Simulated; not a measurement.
Level of theory: DFT PBE, scalar-relativistic, plane waves, PAW. All cells share a 420 eV cutoff and Γ-centred k meshes spaced about 0.3 Å⁻¹ or finer (0.25 for metals, 2π included). No spin polarisation.

Temperature and zero-point effects are left out.

Two relaxed structures of Li4Si:

A.

```yaml
crystal:
  lattice:
    - [-2.96351, 2.96351, 2.96351]
    - [2.96351, -2.96351, 2.96351]
    - [2.96351, 2.96351, -2.96351]
  atoms:
    - { symbol: Li, position: [0.00000, 0.00000, 0.50000] }
    - { symbol: Li, position: [0.00000, 0.50000, 0.00000] }
    - { symbol: Li, position: [0.50000, 0.00000, 0.00000] }
    - { symbol: Li, position: [0.50000, 0.50000, 0.50000] }
    - { symbol: Si, position: [0.00000, 0.00000, 0.00000] }
```

B.

```yaml
crystal:
  lattice:
    - [2.58571, 1.49286, 3.47516]
    - [-2.58571, 1.49286, 3.47516]
    - [0.00000, -2.98573, 3.47516]
  atoms:
    - { symbol: Li, position: [0.29258, 0.29258, 0.29258] }
    - { symbol: Li, position: [0.67859, 0.15882, 0.67859] }
    - { symbol: Li, position: [0.67859, 0.67859, 0.15882] }
    - { symbol: Li, position: [0.15882, 0.67859, 0.67859] }
    - { symbol: Si, position: [0.05135, 0.05135, 0.05135] }
```

Task: Which form is favoured at zero pressure, and by what margin per atom?

Result: B is lower, by 15 meV/atom. A has space group Im-3m (No. 229), 20.8 Å³/atom and a gap of 0.34 eV on its mesh; B has space group R3m (No. 160), 16.1 Å³/atom and no gap. Counting Li atoms around Si (those within 1.25 times the shortest such distance or 1.15 times the sum of covalent radii; a plus sign parts nearer from farther groups), A has Si 8 and B has Si 10+3. The denser one is the lower, and pressure would at first widen the difference. In A, around Li lie 2 Si at 2.57 Å and 6 Li at 2.96 Å; Si has 8 Li at 2.57 Å. In B, Li on a site of symmetry 3m is surrounded by 1 Si at 2.51 Å, 3 Li at 2.71 Å, 6 Li at 2.88 Å and 3 Si at 3.14 Å; Li on a site of symmetry m is surrounded by 2 Li at 2.48 Å, 1 Si at 2.64 Å, 3 Li at 2.69–2.71 Å, 2 Li at 2.88 Å and 2 Si at 2.88 Å; Si has 4 Li at 2.51–2.64 Å, 6 Li at 2.88 Å and 3 Li at 3.14 Å. Both come from trial cells of a structure search, whose lowest cell (I4/m, 15.3 Å³/atom) lies 100 meV/atom below the lower of the two.

Kohn–Sham gaps at this level usually fall short of measured ones. The zero gap of R3m may come from the functional, which often closes small gaps, or the cell may be a true semimetal. Small gaps are read on the mesh alone, and bands can cross between its points. Cells relaxed within their symmetry can be saddle points. Some types were kept out of the candidates beforehand, so the set may lack a known form.

Timing: 3 of the runs behind this (PBE cell relaxation; inputs of 5 atoms) took 14 to 45 s of wall time each, on one thread of Intel Xeon Platinum 8259CL (Skylake/Cascade Lake). Launch command: `dft run input.yaml --threads 1 --pin off --max-ram 2560MiB --backend cpu --events-out ev --progress --plain --runs-dir out`. The hosts were shared, and the program was a development build.
